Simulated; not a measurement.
Two states of VO

```xyz
4
Lattice="4.4190 2.2095 2.2095 2.2095 4.4190 2.2095 2.2095 2.2095 4.4190" Properties=species:S:1:pos:R:3 pbc="T T T"
V     0.0000    0.0000    0.0000
V     4.4190    4.4190    4.4190
O     2.2095    2.2095    2.2095
O     6.6285    6.6285    6.6285
```

Single point with r2SCAN, with U_eff = 5.89 eV on V d (all-electron-ortho-atomic projectors). Cutoff 500 eV, PAW datasets, 7×7×7 Γ-centred k mesh, fermi-dirac filling (width 0.0284 eV).

State A: V1 down, V2 up (collinear spin). State B: V1 up, V2 up (collinear spin).

Question: Compare the two self-consistent states.

Answer: State A is lower by 55.8 meV an atom at zero smearing.

```tsv
state	free energy (meV/atom)	largest moment in a small sphere (μB)	net moment (μB/cell)	gap on mesh (eV)	pressure (GPa)	largest force (eV/Å)
A	0.0	2.37	0.00	4.02	2.8	0.00
B	55.8	2.38	6.00	3.09	5.6	0.00
```

Origin: a known structure type with other elements, at an estimated volume, so it need not be a known compound. Caveats: an odd or shifted mesh can miss the band edges, so this level's true gap may be smaller.

Of two timed runs behind this (inputs of 4 atoms), the shorter needed 69 s of wall time and the longer 2.4 min, on one thread (processor not recorded). The program was a development build.
